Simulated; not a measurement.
Computed with an electronic-structure code, DFT PBE, scalar-relativistic, plane waves, PAW. Settings: cutoff 420 eV, Γ-centred meshes spaced at most about 0.3 Å⁻¹, and about 0.25 Å⁻¹ or finer for metals (2π included), Gaussian smearing. No spin polarisation.

All energies are static (0 K, no zero-point motion).

Two forms of ZrAl3N4 were relaxed alike.

A.

```
CELL_PARAMETERS angstrom
-2.15985 2.15985 4.17776
2.15985 -2.15985 4.17776
2.15985 2.15985 -4.17776
ATOMIC_POSITIONS crystal
Zr 0.00000 0.00000 0.00000
Al 0.50000 0.50000 0.00000
Al 0.25000 0.75000 0.50000
Al 0.75000 0.25000 0.50000
N 0.73207 0.73207 0.00000
N 0.26793 0.26793 0.00000
N 0.50000 0.00000 0.50000
N 0.00000 0.50000 0.50000
```

B.

```
CELL_PARAMETERS angstrom
2.94418 0.00000 0.00000
-1.47209 2.54974 0.00000
0.00000 0.00000 10.46001
ATOMIC_POSITIONS crystal
Zr 0.00000 0.00000 0.50000
Al 0.00000 0.00000 0.00000
Al 0.33333 0.66667 0.24298
Al 0.33333 0.66667 0.75702
N 0.66667 0.33333 0.87908
N 0.66667 0.33333 0.35871
N 0.66667 0.33333 0.12092
N 0.66667 0.33333 0.64129
```

Question: Which is lower in energy, and by how much?

Answer: A is lower, by 209 meV/atom. A has Zr and Al ordered on rock salt sites, space group I4/mmm (No. 139), 9.7 Å³/atom and no gap on its mesh; B has space group P-6m2 (No. 187), 9.8 Å³/atom and no gap. Counting N atoms around Al and Zr (those within 1.25 times the shortest such distance or 1.15 times the sum of covalent radii; a plus sign parts nearer from farther groups; a slash parts the counts of unlike sites), A has Zr 6, Al 2+4/6 and B has Zr 6, Al 6. In A, around Zr lie 6 N at 2.16–2.24 Å and 12 Al at 3.00–3.05 Å; Al on a site of symmetry 4/mmm has 2 N at 1.94 Å, 4 N at 2.16 Å, 8 Al at 3.00 Å and 4 Zr at 3.05 Å; N on a site of symmetry 4mm has 1 Al at 1.94 Å, 4 Al at 2.17 Å and 1 Zr at 2.24 Å; 2 more sites not described. In B, around Zr lie 6 N at 2.25 Å, 6 Zr at 2.94 Å and 6 Al at 3.18 Å; Al on a site of symmetry -6m2 has 6 N at 2.12 Å; around N on its first site lie 6 Al at 2.12–2.13 Å and 2 N at 2.49–2.53 Å; 2 more sites not described. Both come from invented guesses. The lowest form computed isn't among them: it has Zr and Al ordered on rock salt sites, space group P4/mmm (No. 123), 9.7 Å³/atom and lies 88 meV/atom below the best shown.

A magnetic state wasn't ruled out in cells without spin, among them I4/mmm, P-6m2. Cells relaxed within their symmetry can be saddle points. Some types were kept out of the candidates beforehand, so the set may lack a known form.
